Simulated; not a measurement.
## Is this Al4Ni3Pt structure a true minimum?

It was reached by relaxing an invented guess, and it needn't be the stable form of this composition.

The calculation used DFT PBE, scalar-relativistic, plane waves, PAW. Plane waves to 420 eV, a k mesh through Γ of 10×10×6 on the computed 8-atom cell and Gaussian smearing (0.10 eV); no spin polarisation.

The cell below (8 atoms, space group P4/mmm (No. 123)) is relaxed within its symmetry.

```yaml
crystal:
  lattice:
    - [4.14618, 0.00000, 0.00000]
    - [0.00000, 4.14618, 0.00000]
    - [0.00000, 0.00000, 5.96555]
  atoms:
    - { symbol: Al, position: [0.00000, 0.50000, 0.26183] }
    - { symbol: Al, position: [0.00000, 0.50000, 0.73817] }
    - { symbol: Al, position: [0.50000, 0.00000, 0.26183] }
    - { symbol: Al, position: [0.50000, 0.00000, 0.73817] }
    - { symbol: Ni, position: [0.00000, 0.00000, 0.50000] }
    - { symbol: Ni, position: [0.50000, 0.50000, 0.00000] }
    - { symbol: Ni, position: [0.50000, 0.50000, 0.50000] }
    - { symbol: Pt, position: [0.00000, 0.00000, 0.00000] }
```

For the test it was strained at random (σ = 1.5 % a component), the atoms were moved at random (σ = 0.15 Å), and all was relaxed again on a coarse 6×6×4 mesh (in the run’s order of axes) with 0.20 eV smearing, with no symmetry imposed.

Spin–orbit coupling, which can matter for Pt, is left out. Trial moments died out on the coarse mesh, so the last step has no spin; another magnetic start might hold.

Problem. Is the structure stable against such a distortion?

Solution. It returns, within 1 meV/atom of the unmoved cell on that mesh and with the same symmetry when read at 0.1 Å. So it is stable against the distortions that fit this cell and that this random move excites. Modes that don't fit the cell aren't tested.

Wall time of the runs with 8 atoms in the input, where recorded: PBE single point (2 runs), 16 to 70 s each; PBE cell relaxation (2 runs), 4.7 to 7.1 min each. They ran on one thread of Intel Xeon at 2.5 GHz (Skylake/Cascade Lake). Launch command: `dft run input.yaml --threads 1 --pin off --max-ram 2560MiB --backend cpu --events-out ev --progress --plain --runs-dir out`. This isn't a like-for-like benchmark. The hosts were shared with other jobs. The program was a development build.
